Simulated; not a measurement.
Input

```yaml
crystal:
  lattice:
    - [0.0, 2.2961665996, 2.2961665996]
    - [2.2961665996, 0.0, 2.2961665996]
    - [2.2961665996, 2.2961665996, 0.0]
  atoms:
    - { symbol: Ce, position: [0.0, 0.0, 0.0] }
hamiltonian:
  xc: pbesol
  pseudopotentials:
    kind: paw_fr
    paw:
      Ce: "pseudopotentials/Ce.paw"
basis:
  ecutwfc: 420
  fft_grid_basis: typed
kpoints:
  mp_grid: { grid: [12, 12, 12], shift: [0, 0, 0] }
magnetization:
  noncollinear: true
  spin_orbit: true
scf:
  occupations: { method: fermi_dirac, width: 0.1 }
```

and its output:

```
Warning: the record states the generating functional pbe (its physics header spells it `PBE`), which answers neither for hamiltonian.xc's functional nor for the pbesol family's — results may be inconsistent (PPs are generated against a specific XC)
band count auto-derived: 32 (N_el = 12.0; filled up to band 12; 20 by the electrons, moments and atoms)
Engine: dft, x86_64-unknown-linux-gnu
Pseudopotentials: kind: paw_fr
Pseudopotential: Ce, paw_fr, valence charge 12, recommended cutoff 420 eV (normal) 
Functional definition: PBEsol
  exchange = pbesol_x
  correlation = pbesol_c
non-collinear run that drives no moment, with spin-orbit: no starting moment large enough to seed its density (crystal.atoms[].spin), no starting occupations that ask for one, no magnetisation constraint and no magnetic field, so the semilocal B_xc is pinned to zero
Crystal: 1 atoms, lattice volume = 24.213 Å³
Basis set: ecut = 420 eV, 459 PW (Γ)
Bands: 32, of which v1, the nominal top of the filled ones, is band 12 counted from 1 (11 counted from 0)
Symmetry: 48 space group operations + 48 with time reversal
Magnetic group: BNS 225.117 (UNI 1619), of the structure as read, at distance tolerance 2.9e-5 Å
k-points: 72 of 1728
Projection manifold: j_resolved (fully-relativistic pseudo-atomic orbitals)
Non-local potential: Ce, projectors of the file, l = 0: 3, l = 1: 4, l = 2: 4, l = 3: 6
PAW form: soft (Blöchl's): semilocal exchange-correlation on the pseudo side does not see the compensation charge
PAW frozen core: Ce, regenerated for the run's functional, and the local potential with it (the file was generated under x = pbe(κ = 0.804, μ = 0.2195149727645171), c = pbe(β = 0.06672455060314922))
PAW one-centre angular grid: Ce, 590 points (default); XC on 64 Gauss nodes
Initial density: superposition of atomic densities (chi_scale 0.1, normalization cell)
Initial wavefunctions: pseudopotential atomic-orbital guess
Functional: x = pbesol(κ = 0.804, μ = 0.12345679012345678), c = pbesol(β = 0.046)
SCF iter   1: F=—  HF=-6494.647735 eV  |F-HF|=—  |Δ(HF+E_count)|=         —  Δρ=2.69e-1  dr2=1.14e1  dr2_m=0.00e0 (ungated)  ethr=3.10e-3  |M|=0.00e0 ∫|m|=0.00e0 μB  |m|>n=0.0e0 m-floor=0.0e0 τ_xc=0.0e0  β_m=0.30  ⟨swp⟩=5.6  Hψ=6275  notcnv=0  defer=12
SCF iter   2: F=—  HF=-6491.666950 eV  |F-HF|=—  |Δ(HF+E_count)|=    2.98e0  Δρ=1.74e-1  dr2=4.48e0  dr2_m=0.00e0 (ungated)  ethr=3.10e-3  |M|=0.00e0 ∫|m|=0.00e0 μB  |m|>n=0.0e0 m-floor=0.0e0 τ_xc=0.0e0  β_m=0.52  ⟨swp⟩=4.8  Hψ=3030  notcnv=0  defer=728
SCF iter   3: F=—  HF=-6492.645880 eV  |F-HF|=—  |Δ(HF+E_count)|=   9.79e-1  Δρ=3.33e-1  dr2=2.29e1  dr2_m=0.00e0 (ungated)  ethr=3.10e-3  |M|=0.00e0 ∫|m|=0.00e0 μB  |m|>n=0.0e0 m-floor=0.0e0 τ_xc=0.0e0  β_m=0.76  ⟨swp⟩=5.0  Hψ=4219  notcnv=0  defer=112  recentre
SCF iter   4: F=—  HF=-6491.999797 eV  |F-HF|=—  |Δ(HF+E_count)|=   6.46e-1  Δρ=1.54e-1  dr2=4.90e0  dr2_m=0.00e0 (ungated)  ethr=3.10e-3  |M|=0.00e0 ∫|m|=0.00e0 μB  |m|>n=0.0e0 m-floor=0.0e0 τ_xc=0.0e0  β_m=0.63  ⟨swp⟩=4.2  Hψ=3173  notcnv=0  defer=124
SCF iter   5: F=—  HF=-6491.699830 eV  |F-HF|=—  |Δ(HF+E_count)|=   3.00e-1  Δρ=1.39e-1  dr2=4.01e0  dr2_m=0.00e0 (ungated)  ethr=3.10e-3  |M|=0.00e0 ∫|m|=0.00e0 μB  |m|>n=0.0e0 m-floor=0.0e0 τ_xc=0.0e0  β_m=0.82  ⟨swp⟩=2.7  Hψ=2116  notcnv=0  defer=138
SCF iter   6: F=—  HF=-6490.847550 eV  |F-HF|=—  |Δ(HF+E_count)|=   8.52e-1  Δρ=6.58e-2  dr2=8.98e-1  dr2_m=0.00e0 (ungated)  ethr=3.10e-3  |M|=0.00e0 ∫|m|=0.00e0 μB  |m|>n=0.0e0 m-floor=0.0e0 τ_xc=0.0e0  β_m=0.90  ⟨swp⟩=4.0  Hψ=2993  notcnv=0  defer=136
SCF iter   7: F=—  HF=-6490.670600 eV  |F-HF|=—  |Δ(HF+E_count)|=   1.77e-1  Δρ=1.01e-2  dr2=2.16e-2  dr2_m=0.00e0 (ungated)  ethr=3.10e-3  |M|=0.00e0 ∫|m|=0.00e0 μB  |m|>n=0.0e0 m-floor=0.0e0 τ_xc=0.0e0  β_m=0.95  ⟨swp⟩=3.9  Hψ=2551  notcnv=0  defer=104
SCF iter   8: F=—  HF=-6490.667259 eV  |F-HF|=—  |Δ(HF+E_count)|=   3.34e-3  Δρ=2.42e-3  dr2=1.24e-3  dr2_m=0.00e0 (ungated)  ethr=1.80e-4  |M|=0.00e0 ∫|m|=0.00e0 μB  |m|>n=0.0e0 m-floor=0.0e0 τ_xc=0.0e0  β_m=0.92  ⟨swp⟩=2.7  Hψ=1823  notcnv=0  defer=90
SCF iter   9: F=—  HF=-6490.667047 eV  |F-HF|=—  |Δ(HF+E_count)|=   2.12e-4  Δρ=3.36e-4  dr2=2.03e-5  dr2_m=0.00e0 (ungated)  ethr=1.03e-5  |M|=0.00e0 ∫|m|=0.00e0 μB  |m|>n=0.0e0 m-floor=0.0e0 τ_xc=0.0e0  β_m=0.96  ⟨swp⟩=1.5  Hψ=1236  notcnv=0  defer=90
SCF iter  10: F=—  HF=-6490.667044 eV  |F-HF|=—  |Δ(HF+E_count)|=   2.85e-6  Δρ=2.27e-4  dr2=1.08e-5  dr2_m=0.00e0 (ungated)  ethr=1.69e-7  |M|=0.00e0 ∫|m|=0.00e0 μB  |m|>n=0.0e0 m-floor=0.0e0 τ_xc=0.0e0  β_m=0.92  ⟨swp⟩=1.7  Hψ=1302  notcnv=0  defer=90
SCF iter  11: F=—  HF=-6490.667042 eV  |F-HF|=—  |Δ(HF+E_count)|=   1.71e-6  Δρ=5.44e-5  dr2=5.99e-7  dr2_m=0.00e0 (ungated)  ethr=8.96e-8  |M|=0.00e0 ∫|m|=0.00e0 μB  |m|>n=0.0e0 m-floor=0.0e0 τ_xc=0.0e0  β_m=0.96  ⟨swp⟩=1.9  Hψ=1268  notcnv=0  defer=90
SCF iter  12: F=-6490.667042 eV  HF=-6490.667042 eV  |F-HF|=1.56e-9  |Δ(HF+E_count)|=   8.18e-8  Δρ=3.42e-6  dr2=2.00e-9  dr2_m=0.00e0 (ungated)  ethr=8.33e-10  |M|=0.00e0 ∫|m|=0.00e0 μB  |m|>n=0.0e0 m-floor=0.0e0 τ_xc=0.0e0  ⟨swp⟩=6.0  Hψ=4999  notcnv=0
SCF 1 converged in 12 iterations: F = -6490.667042 eV  dr2 = 2.00e-9
SCF converged after 12 iterations
Magnetization: |M| = 0.0000 μB,  M = (+0.0000, +0.0000, +0.0000) μB
Absolute magnetization: 0.0000 μB (∫|m|)
  site 0: m = (+0.0000, +0.0000, +0.0000) μB, |m| = 0.0000 μB  (R = 1.34 Å)
Free energy (F): -6490.667042 eV
Harris-Foulkes:  -6490.667042 eV  (|F-HF|=1.56e-9)
Internal energy: -6490.585882 eV  (E = F + TS)
E sigma→0 (E₀):  -6490.626462 eV
Entropy (-TS):   -0.081161 eV (-81.161 meV/atom)
Fermi energy:    17.918490 eV
--- Per-component energies (eV) ---
  E_band       = 38.971242
  E_kinetic    = 376.118007
  E_local      = -267.136348  (includes V_loc(G=0)·N_el)
  E_nonlocal   = -39.022267
  E_hartree    = 92.985091
  E_xc         = -223.361520
  E_vxc        = -249.544478  (∫ρ·V_xc dr)
  E_paw        = -5395.308220  (= ΣΔE_a)
  E_vpaw       = 32.585607  (= ΣTr[D̂ρ^β])
  E_aug_tail   = 0.000000  (compensation charges beyond the density's cutoff)
  E_ewald      = -1035.087778
  E_core_change = 0.227154  (= ΣΔE_core)
  E_smearing   = -0.081161  (= −TS)
  E_closure    = 0.000000  (closes the sum)
  Σ components = -6490.667042   (vs F -6490.667042, Δ=0.00e0)
```

Open f shells have many self-consistent states, so the state found may not be the lowest.

Timing: the run behind this took 1.9 s (wall time) on 4 threads (processor not recorded). The program was a development build.
